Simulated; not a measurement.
S started in the widest void in rocksalt PbS, 65 atoms, charge 0

All numbers come from an electronic-structure code (PAW, plane waves, no spin–orbit coupling) at the single k point (¼, ¼, ¼) without its symmetry partners. The atoms were relaxed with PBEsol in a fixed cell; other functionals are single points on those atoms unless said otherwise. The valence top and gap of the host come from its small cell on a dense mesh, with the band extrema sought between the mesh points, lined up by the mean potential, PBEsol gap 0.19 eV, HSE06 gap 0.71 eV.

Cell: a = 11.800 Å, b = 11.800 Å, c = 11.800 Å, α = 90.00°, β = 90.00°, γ = 90.00°.

Nearest atoms after relaxation, from the placed atom (for vacancies from the middle of the vacant sites): S at 2.02 Å, Pb at 2.73 Å, Pb at 2.73 Å, Pb at 2.73 Å, S at 3.42 Å, S at 3.42 Å, S at 3.43 Å.

Chemical potentials μ are those of reference phases of the elements at zero temperature by the same functional (the usual solids, diamond for C, grey Sn, and the molecules H2, N2, O2, F2, Cl2, Br2 and S8).

```csv
functional,E(defect) − E(host) − Σ nμ + q·E_VBM (eV),monopole (eV),alignment (eV),formation energy at E_F = VBM (eV),moment (μB),"wall time, shared host"
PBEsol,1.83,0.00,0.00,1.83,0 (no spin),21 s on NVIDIA H100 (relaxation)
HSE06,2.33,0.00,0.00,2.33,0 (no spin),51 s on NVIDIA H100
```

All elements are taken at their own reference at once; growth conditions shift these energies, within the limits that competing phases set.

One k point and a cell of this size can leave errors of several tenths of an eV in such numbers.
